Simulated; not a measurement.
The calculation used an electronic-structure code, DFT PBE, scalar-relativistic, plane waves, PAW. Settings: cutoff 420 eV, Γ-centred meshes spaced at most about 0.3 Å⁻¹, and about 0.25 Å⁻¹ or finer for metals (2π included), Gaussian smearing. No spin polarisation.

Temperature and zero-point effects are left out.

Two relaxed structures of BC7:

1.

Space group P6_3/mmc (No. 194). a = 5.040 Å, b = 5.040 Å, c = 8.518 Å, α = 90.00°, β = 90.00°, γ = 120.00°
```json
{"atom": "B", "site": "2c", "symmetry": "-6m2", "x": "0.3333", "y": "0.6667", "z": "0.2500"}
{"atom": "C", "site": "6h", "symmetry": "mm2", "x": "0.5047", "y": "0.4953", "z": "0.2500"}
{"atom": "C", "site": "6h", "symmetry": "mm2", "x": "0.3372", "y": "0.1686", "z": "0.2500"}
{"atom": "C", "site": "2b", "symmetry": "-6m2", "x": "0.0000", "y": "0.0000", "z": "0.2500"}
```

2.

Space group P-43m (No. 215). a = 3.620 Å, b = 3.620 Å, c = 3.620 Å, α = 90.00°, β = 90.00°, γ = 90.00°
```tsv
atom	site	symmetry	x	y	z
B	1a	-43m	0.0000	0.0000	0.0000
C	3c	-42.m	0.5000	0.5000	0.0000
C	4e	.3m	0.7452	0.2548	0.7452
```

Task: Which would you expect to be lower, and how large is the difference?

Result: Cell 1 is lower, by 106 meV/atom. Cell 1 has space group P6_3/mmc (No. 194), 11.7 Å³/atom and no gap on its mesh; cell 2 has B and C ordered on diamond sites, space group P-43m (No. 215), 5.9 Å³/atom and no gap. Counting C atoms around B (those within 1.25 times the shortest such distance or 1.15 times the sum of covalent radii, 1.27 where that leaves under three), cell 1 has B 3 and cell 2 has B 4. Cell 1 holds C–C nets (shortest 1.43 Å); cell 2 holds C–C bonds in all directions (shortest 1.56 Å). Even the lower one lies +0.16 eV/atom against the reference forms of the elements (uncorrected), so neither is stable at this level. In cell 1, B has 3 C at 1.50 Å; C on a site of symmetry mm2 has 2 C at 1.43 Å and 1 B at 1.50 Å; around C on a second site of symmetry mm2 lie 3 C at 1.43–1.47 Å; 1 more site not described. In cell 2, B has 4 C at 1.60 Å; C on a site of symmetry -42m has 4 C at 1.56 Å; C on a site of symmetry 3m has 3 C at 1.56 Å and 1 B at 1.60 Å. Origin: cell 1, invented; cell 2, invented, matching a Materials Project cell. The lowest form computed isn't among them: it has space group P6/mmm (No. 191), 11.9 Å³/atom and lies 31 meV/atom below the best shown.

No dispersion correction is applied, so the spacing and binding between layers, chains or molecules are poorly described (P6_3/mmc), and this can change margins and order among such cells. In P-43m an odd number of electrons in the primitive cell allows no gap without spin; a larger cell or a magnetic state could open one. Cells relaxed within their symmetry can be saddle points. Some candidate types were left out of the draw beforehand, so a known form may be missing.
